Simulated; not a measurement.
CdO (zincblende), relaxed with r2SCAN in a plane-wave code. The symmetry is F-43m (No. 216, cubic); conventional cell a = 5.071 Å, 16.30 Å³ an atom. Cd is surrounded by 4 O at 2.20 Å; O is surrounded by 4 Cd at 2.20 Å.

The axes x, y and z are those of this cell:
```
Cd O
1.0
     0.00000    2.53572    2.53572
     2.53572    0.00000    2.53572
     2.53572    2.53572    0.00000
Cd O
1 1
Direct
  0.00000 0.00000 0.00000
  0.25000 0.25000 0.25000
```

Unstrained: HSE06 gives a direct gap of 0.990 eV at Γ. Meshes: HSE06 6×6×6. Strains are changes of length per length, and xy shears are angles. After each strain the atoms were relaxed again with r2SCAN within the symmetry that the strain leaves, so tilts or polar shifts that break it weren't tested; points keep the names that they have in the unstrained zone. No spin polarisation and no zero-point or thermal motion; the cell was built from a prototype and may be hypothetical.

Question: Estimate what xy shear, engineering strain (angle) +3.17 % does to the gap.

Answer: HSE06: the gap goes from 0.990 to 0.980 eV (-0.010 eV); with HSE06 the top three valence levels at Γ, degenerate before, become 1+1+1 from the top over 14 meV.

Question: Estimate what epitaxial -0.5 % in the xy plane, free normal strain +0.91 % does to the gap.

Answer: HSE06: the gap goes from 0.990 to 0.980 eV (-0.010 eV); with HSE06 the top three valence levels at Γ, degenerate before, become 2+1 from the top over 34 meV.

Question: Apply uniaxial -3.75 % along z, other directions held. How far does the gap move, against the unstrained cell?

Answer: HSE06: the gap goes from 0.990 to 0.938 eV (-0.052 eV); with HSE06 the top three valence levels at Γ, degenerate before, become 1+2 from the top over 87 meV.

Spin-orbit coupling is left out.

The meshes of the hybrids are coarse, so their gaps aren't converged to the digits shown.

The splittings at Γ are without spin-orbit coupling, which regroups them where it is of like size or larger.

Timing: 4 timed runs behind this (HSE06 single point; inputs of 2 atoms) took 38 to 72 s of wall time each, on 2 to 4 threads of Arm Neoverse N1 (where recorded). Launch command of the longest: `dft run input.yaml --threads 2 --pin off --max-ram 2211MiB --backend cpu --events-out ev --progress --plain --runs-dir out`. Some hosts were shared, and the program was a development build.
